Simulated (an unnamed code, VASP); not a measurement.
# Two plane-wave programs on Pt

```
CELL_PARAMETERS angstrom
3.24564 1.87387 5.53512
-3.24564 1.87387 5.53512
0.00000 -3.74774 5.53512
ATOMIC_POSITIONS crystal
Pt 0.01019 0.65361 0.01019
Pt 0.01019 0.01019 0.65361
Pt 0.65361 0.01019 0.01019
Pt 0.98981 0.34639 0.98981
Pt 0.34639 0.98981 0.98981
Pt 0.98981 0.98981 0.34639
Pt 0.22118 0.63060 0.22118
Pt 0.22118 0.22118 0.63060
Pt 0.63060 0.22118 0.22118
Pt 0.77882 0.36940 0.77882
Pt 0.36940 0.77882 0.77882
Pt 0.77882 0.77882 0.36940
```

Alike in both runs: task relaxation of cell and atoms; functional PBEsol; k mesh 3 × 3 × 3; occupations gaussian, width 0.1 eV; no spin polarisation.

```csv
,VASP,unnamed code
version,VASP 6.6.1,unnamed code
potentials or method,"VASP PAW PBE potentials, release 64 (Pt)","scalar-relativistic, plane waves, PAW"
plane-wave cutoff (eV),600,420
valence electrons in the cell,120,216
```

```tsv
	VASP	unnamed code	unnamed code less VASP
gap on the k mesh at the Fermi level, each at its own relaxed structure (eV)	none	none	-
relaxed volume (Å³/atom)	20.51	20.55	+0.037
relaxed cell length with the largest relative difference (Å)	6.788	6.795	+0.0074
energy change over the relaxation (meV/atom)	-1317	-1337	-19.5
```

A gap of «none» marks a metal or a gap that the smearing closes. The two sets of potentials don't hold the same shells in valence.

Caveats: the k mesh is coarse (spacing up to 0.39 Å⁻¹), so the values aren't converged; the volume moved by over 15 %; the PAW data sets were made with another functional, which shifts forces and pressure a little (VASP). The runs have no spin-orbit coupling, so splittings on Pt are missing.
